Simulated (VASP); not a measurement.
The system is ZnSnN2.

```
Zn Sn N
1.0
     2.98845    0.00000    0.00000
     0.00000    2.98845    0.00000
     0.00000    0.00000    5.87430
Zn Sn N
1 1 2
Cartesian
  0.0000 0.0000 0.0000
  0.0000 0.0000 2.9371
  1.4942 1.4942 1.4690
  1.4942 1.4942 4.4053
```

The cell was built by a generator and needn't be a form met in nature.

```yaml
Program: VASP 6.6.1
Task: relaxation of cell and atoms
Functional: PBE
Potentials_or_basis: VASP PAW PBE potentials, release 64 (Zn, Sn_d, N)
Cutoff: 520 eV
k_mesh: 5 × 5 × 3
Occupations: gaussian, width 0.15 eV
Spin: no spin polarisation
```

At the start: pressure -9.7 GPa; volume 13.12 Å³/atom.

Q: Where does the relaxation end?

A: Over 7 steps the energy falls by 42.3 meV/atom and the volume is 11.99 Å³/atom (-8.6 %); space group P4/mmm (No. 123, to 0.05 Å).

Step by step:
```tsv
step	energy change (eV)	largest force (eV/Å)	pressure (GPa)	volume (Å³)
1	0.0000	0.3975	-9.70	52.46
2	-0.1471	0.0845	4.28	46.65
3	-0.1610	0.1466	0.00	47.92
4	-0.1607	0.1319	1.11	47.70
5	-0.1609	0.1394	0.50	47.80
6	-0.1690	0.0856	0.83	47.94
7	-0.1691	0.0769	0.10	47.96
```

Final structure:
```cif
data_structure
_symmetry_space_group_name_H-M 'P 1'
_symmetry_Int_Tables_number 1
_cell_length_a 2.9357
_cell_length_b 2.9357
_cell_length_c 5.5651
_cell_angle_alpha 90.000
_cell_angle_beta 90.000
_cell_angle_gamma 90.000
_cell_volume 47.96
loop_
_atom_site_label
_atom_site_type_symbol
_atom_site_fract_x
_atom_site_fract_y
_atom_site_fract_z
_atom_site_occupancy
Zn1 Zn 0.00000 0.00000 0.00000 1
Sn1 Sn 0.00000 0.00000 0.50000 1
N1 N 0.50000 0.50000 0.25402 1
N2 N 0.50000 0.50000 0.74598 1
```

Caveat: the k mesh is coarse (spacing up to 0.42 Å⁻¹), so the values aren't converged; the relaxation stopped at a loose force limit of 0.08 eV/Å, so its end isn't a converged minimum.

The PBE cell relaxation behind this (4 atoms in its input) took 12 s of wall time on 2 MPI ranks of Intel Xeon 6975P-C (Granite Rapids). Command: `mpirun -np 2 vasp_std > vasp.out`. The host was shared with other jobs, which can slow a run.
